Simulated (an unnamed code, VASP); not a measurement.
PtS2 in VASP and in the unnamed code

```xyz
3
Lattice="3.4283 0.0000 0.0000 -1.7141 2.9690 0.0000 0.0000 0.0000 32.0000" Properties=species:S:1:pos:R:3 pbc="T T T"
Pt    0.0000    0.0000   16.0000
S     0.0000    1.9793   17.4175
S     0.0000    1.9793   14.5825
```

The cell was built by a generator and needn't be a form met in nature.

Alike in both runs: functional PBE; dispersion D3(BJ); k mesh 15 × 15 × 1; occupations gaussian, width 0.1 eV; no spin polarisation.

The unnamed code relaxed the structure, and its values are those at the end. VASP's run is a single point on that final structure, the one shown.

```csv
,VASP,unnamed code
version,VASP 6.6.1,unnamed code
potentials or method,"VASP PAW PBE potentials, release 64 (Pt, S)","scalar-relativistic, plane waves, PAW"
plane-wave cutoff (eV),520,420
valence electrons in the cell,22,30
```

|  | VASP | unnamed code | unnamed code less VASP |
| --- | --- | --- | --- |
| gap on the k mesh at the Fermi level (eV) | none | none | - |
| rms of the force components (eV/Å) | 0.020 | 0.000 | -0.0201 |
| work function, face that differs most (eV) | 5.19 | 5.22 | +0.024 |

A gap of «none» marks a metal or a gap that the smearing closes. The two sets of potentials don't hold the same shells in valence.

The runs have no spin-orbit coupling, so splittings on Pt are missing.
